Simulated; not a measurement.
Yb across functionals

```xyz
1
Lattice="0.0000 2.6113 2.6113 2.6113 0.0000 2.6113 2.6113 2.6113 0.0000" Properties=species:S:1:pos:R:3 pbc="T T T"
Yb    0.0000    0.0000    0.0000
```

The cell was built from the fcc type and relaxed in the same program, and has space group Fm-3m; it needn't be a known or the stable phase.

Semilocal functionals without a Hubbard term describe localised f shells poorly; where the shell is localised, the real material differs.

No spin–orbit coupling, which matters for the heavy atoms here.

One fixed cell is solved with several functionals by LAPW (all electrons), scalar-relativistically. A positive pressure means that the functional wants a larger cell.

Settings: a Γ-centred 13×13×13 k mesh, Fermi–Dirac smearing of 0.05 eV, basis error target 0.25 meV/atom, no spin polarisation.

Question: Order the settings by the pressure that they give at this fixed cell, lowest first.
A. PBE
B. r²SCAN
C. LDA
D. PBEsol

Answer: C (-3.18 GPa), D (-1.58 GPa), B (-0.22 GPa), A (0.03 GPa).

| setting | P (GPa) | lowest level at Γ above −25 eV, from the valence-band top or, without a gap, the Fermi level (eV) |
| --- | --- | --- |
| PBE | 0.03 | -23.84 |
| LDA | -3.18 | -23.82 |
| PBEsol | -1.58 | -23.82 |
| r²SCAN | -0.22 | -24.80 |

Timing: 4 timed runs behind this took 22 to 32 s of wall time each, on one thread of Intel Xeon Platinum 8175M (Skylake/Cascade Lake), where recorded. Launch command of the longest: `dft run input.yaml --threads 1 --pin off --max-ram 2048MiB --backend cpu --events-out ev --progress --plain --runs-dir out`. Some hosts were shared with other jobs. The program was a development build.
